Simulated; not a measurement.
All numbers below come from DFT PBE, scalar-relativistic, plane waves, PAW. All cells share a 420 eV cutoff and Γ-centred k meshes spaced about 0.3 Å⁻¹ or finer (0.25 for metals, 2π included). No spin polarisation.

All energies are static (0 K, no zero-point motion).

Two relaxed structures of Ga₃B₂As:

1.

```yaml
crystal:
  lattice:
    - [1.62663, -6.59404, 0.00000]
    - [1.62663, 6.59404, 0.00000]
    - [0.00000, 0.00000, 4.57909]
  atoms:
    - { symbol: Ga, position: [0.16571, 0.83429, 0.00000] }
    - { symbol: Ga, position: [0.83429, 0.16571, 0.00000] }
    - { symbol: Ga, position: [0.00000, 0.00000, 0.50000] }
    - { symbol: B, position: [0.00000, 0.50000, 0.50000] }
    - { symbol: B, position: [0.50000, 0.00000, 0.50000] }
    - { symbol: As, position: [0.50000, 0.50000, 0.00000] }
```

2.

```yaml
crystal:
  lattice:
    - [2.88380, -3.94198, 0.00000]
    - [2.88380, 3.94198, 0.00000]
    - [-2.63777, 0.00000, 4.53168]
  atoms:
    - { symbol: Ga, position: [0.00000, 0.50000, 0.50000] }
    - { symbol: Ga, position: [0.50000, 0.00000, 0.50000] }
    - { symbol: Ga, position: [0.50000, 0.50000, 0.00000] }
    - { symbol: B, position: [0.61876, 0.61876, 0.45038] }
    - { symbol: B, position: [0.38124, 0.38124, 0.54961] }
    - { symbol: As, position: [0.00000, 0.00000, 0.00000] }
```

Task: Which is lower in energy, and by how much?

Result: Cell 1 is lower, by 94 meV/atom. Cell 1 has space group Cmmm (No. 65), 16.4 Å³/atom and no gap on its mesh; cell 2 has space group C2/m (No. 12), 17.2 Å³/atom and no gap. Counting As or B atoms around Ga (for each partner element, those within 1.25 times its shortest distance or 1.15 times the sum of covalent radii, where it is the nearest in units of that sum or under 1.3; a plus sign parts groups by distance over the sum of covalent radii; a slash parts the counts of unlike sites), cell 1 has Ga 4/2+4 and cell 2 has Ga 2+2. Cell 1 holds B–B chains (shortest 1.63 Å); cell 2 holds B–B pairs (shortest 1.69 Å). The denser one is the lower, and pressure would at first widen the difference. Even the lower one lies +0.39 eV/atom against the reference forms of the elements (uncorrected), so neither is stable at this level. In cell 1, Ga on a site of symmetry m2m is surrounded by 4 B at 2.67 Å, 2 As at 2.72 Å, 2 Ga at 2.75 Å, 4 Ga at 3.17–3.25 Å and 4 B at 3.53 Å; around B lie 2 B at 1.63 Å, 4 Ga at 2.67 Å, 2 B at 3.25 Å and 6 Ga at 3.40–3.53 Å; As has 8 Ga at 2.72–2.81 Å and 2 As at 3.25 Å; 1 more site not described. In cell 2, Ga on a site of symmetry -1 has 2 B at 2.08 Å, 4 Ga at 2.88–3.01 Å, 2 B at 3.01 Å and 2 As at 3.01 Å; B has 1 B at 1.69 Å, 3 Ga at 2.08–2.10 Å, 1 As at 2.60 Å, 2 Ga at 3.01 Å and 1 As at 3.14 Å; As has 2 B at 2.60 Å, 6 Ga at 2.88–3.01 Å and 2 B at 3.14 Å; 1 more site not described. Both come from trial cells of a structure search, whose lowest cell (P3m1, 14.8 Å³/atom) lies 130 meV/atom below the lower of the two.

Cells relaxed within their symmetry can be saddle points. Some structure types and database cells were kept out of the candidates from the start, so a known form may be missing.

Run times: 3 of the runs behind this (PBE cell relaxation; inputs of 6 atoms) needed 2.5 to 5.4 min of wall time each, on one thread of Intel Xeon Platinum 8259CL (Skylake/Cascade Lake). Launch command: `dft run input.yaml --threads 1 --pin off --max-ram 2560MiB --backend cpu --events-out ev --progress --plain --runs-dir out`. The hosts were shared with other jobs. The program was a development build.
